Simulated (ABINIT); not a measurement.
Input of an ABINIT 10.8.3 (patched build) run:

Contents of run.abi:

```
# Pseudopotentials
pp_dirpath "./"
pseudos "Cr.GGA_PBE-JTH.xml, N.GGA_PBE-JTH.xml"

# Structure
structure "poscar:POSCAR"
natom 2

# Plane-wave basis
ecut 26.0
pawecutdg 48.0
pawxcdev 0

# k points
kptopt 1
ngkpt 10 10 10
nshiftk 1
shiftk 0.0 0.0 0.0

# Exchange and correlation
ixc 11

# Bands and occupations
nband 15
occopt 3
tsmear 0.05 eV

# Spin
nsppol 2
spinat
     0.0000000000     0.0000000000     3.0000000000
     0.0000000000     0.0000000000     0.0000000000

# SCF cycle
nstep 100
tolvrs 1.0e-9

# Output
iomode 3
prtwf 0
prtden 0
prteig 0
prtebands 0
enunit 1
```

File POSCAR:

```
CrN
1.0
    2.6064777300      0.0000000000      0.0000000000
    0.0000000000      2.6064777300      0.0000000000
    0.0000000000      0.0000000000      2.6064777300
Cr N
1 1
Direct
    0.0000000000      0.0000000000      0.0000000000  Cr
    0.5000000000      0.5000000000      0.5000000000  N
```

Potentials or basis: JTH PAW PBE v2.0.

The run is started by

```sh
$ abinit run.abi > log 2>&1
```

Question: What does it give for the band gap on the k mesh?

Answer: None (metal or under the smearing width).

Question: Predict the net moment.

Answer: 1.08 μB per cell.

Question: Estimate the pressure.

Answer: -26.8 GPa.

Caveat: so large a pressure means that the cell lies far from this level's equilibrium, or that cutoff or potentials fall short; a cell with one magnetic atom can't hold antiferromagnetic order, which such compounds often take. With open d or f shells a metallic result of PBE can be an artefact of self-interaction; +U or a hybrid may open a gap.

Cost: the PBE single point behind this (2 atoms in its input) took 68 s of wall time on one thread of Arm Neoverse V1. The host was shared with other jobs, which can slow a run.
